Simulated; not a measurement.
**Si started on a Cd site in zincblende CdS, 64 atoms, charge 0**

All numbers come from an electronic-structure code (PAW, plane waves, no spin–orbit coupling) at the single k point (¼, ¼, ¼) without its symmetry partners. The atoms were relaxed with PBEsol in a fixed cell; other functionals are single points on those atoms unless said otherwise. The valence top and gap of the host come from its small cell on a dense mesh, with the band extrema sought between the mesh points, lined up by the mean potential, PBEsol gap 1.01 eV, HSE06 gap 2.17 eV.

Relaxed structure:

```
CELL_PARAMETERS angstrom
11.64898 0.00000 0.00000
0.00000 11.64898 0.00000
0.00000 0.00000 11.64898
ATOMIC_POSITIONS crystal
Cd 0.00034 0.00042 0.00071
Cd 0.99791 0.99798 0.50113
Cd 0.99808 0.50078 0.99836
Cd 0.00153 0.50074 0.50097
Cd 0.50075 0.99810 0.99836
Cd 0.50051 0.00172 0.50086
Cd 0.50047 0.50060 0.00205
Cd 0.25143 0.25134 0.00301
Cd 0.25211 0.25225 0.50392
Cd 0.24930 0.75151 0.00096
Cd 0.24836 0.75388 0.50142
Cd 0.75145 0.24944 0.00084
Cd 0.75382 0.24856 0.50128
Cd 0.74913 0.74931 0.99828
Cd 0.74436 0.74454 0.49788
Cd 0.25127 0.00245 0.25171
Cd 0.24929 0.00079 0.75176
Cd 0.25206 0.50376 0.25257
Cd 0.24843 0.50107 0.75416
Cd 0.75138 0.00076 0.24965
Cd 0.74914 0.99816 0.74961
Cd 0.75366 0.50097 0.24877
Cd 0.74447 0.49755 0.74490
Cd 0.00255 0.25137 0.25165
Cd 0.00073 0.24941 0.75172
Cd 0.00048 0.75138 0.24967
Cd 0.99785 0.74940 0.74967
Cd 0.50372 0.25218 0.25248
Cd 0.50088 0.24866 0.75400
Cd 0.50092 0.75377 0.24889
Cd 0.49737 0.74462 0.74484
Si 0.48940 0.48966 0.48953
S 0.12520 0.12520 0.12557
S 0.12441 0.12452 0.62460
S 0.12443 0.62447 0.12476
S 0.12603 0.62557 0.62590
S 0.62438 0.12454 0.12471
S 0.62537 0.12622 0.62580
S 0.62539 0.62554 0.12645
S 0.60628 0.60636 0.60682
S 0.37628 0.37643 0.12828
S 0.37927 0.37956 0.62904
S 0.37409 0.87664 0.12504
S 0.37516 0.87669 0.62550
S 0.87656 0.37413 0.12500
S 0.87654 0.37524 0.62551
S 0.87389 0.87401 0.12344
S 0.87000 0.87023 0.62294
S 0.37626 0.12790 0.37662
S 0.37411 0.12479 0.87692
S 0.37919 0.62892 0.37973
S 0.37514 0.62522 0.87689
S 0.87662 0.12474 0.37444
S 0.87395 0.12319 0.87424
S 0.87639 0.62516 0.37551
S 0.87016 0.62259 0.87059
S 0.12773 0.37644 0.37672
S 0.12475 0.37410 0.87697
S 0.12458 0.87661 0.37443
S 0.12312 0.87408 0.87429
S 0.62890 0.37923 0.37959
S 0.62503 0.37528 0.87686
S 0.62514 0.87663 0.37553
S 0.62247 0.87026 0.87048
```

Chemical potentials μ are those of reference phases of the elements at zero temperature by the same functional (the usual solids, diamond for C, grey Sn, and the molecules H2, N2, O2, F2, Cl2, Br2 and S8).

| functional | E(defect) − E(host) − Σ nμ + q·E_VBM (eV) | monopole (eV) | alignment (eV) | formation energy at E_F = VBM (eV) | moment (μB) | wall time, shared host |
| --- | --- | --- | --- | --- | --- | --- |
| PBEsol | 2.14 | 0.00 | 0.00 | 2.14 | 0 (no spin) | 4.9 s on NVIDIA GB200 (relaxation) |

Estimate the formation energy and moment that HSE06 gives on these atoms.

2.84 eV at E_F = VBM, moment 0 (no spin).

HSE06 one-electron levels near the gap (the ten most localised at most), from the host's valence top:

```
level (eV)  spin  filling  atoms sharing it  element of the atom with most weight
     -0.20  both     2.00              43.7                                spread
     -0.20  both     2.00              43.7                                spread
      1.97  both     2.00               8.9                                    Si
```

The charge may sit partly in a band of the host, at the cell's one k point and not at the band edge; then the formation energy is too high and the charge correction doesn't apply as it stands.

All elements are taken at their own reference at once; growth conditions shift these energies, within the limits that competing phases set.

One k point and a cell of this size can leave errors of several tenths of an eV in such numbers.
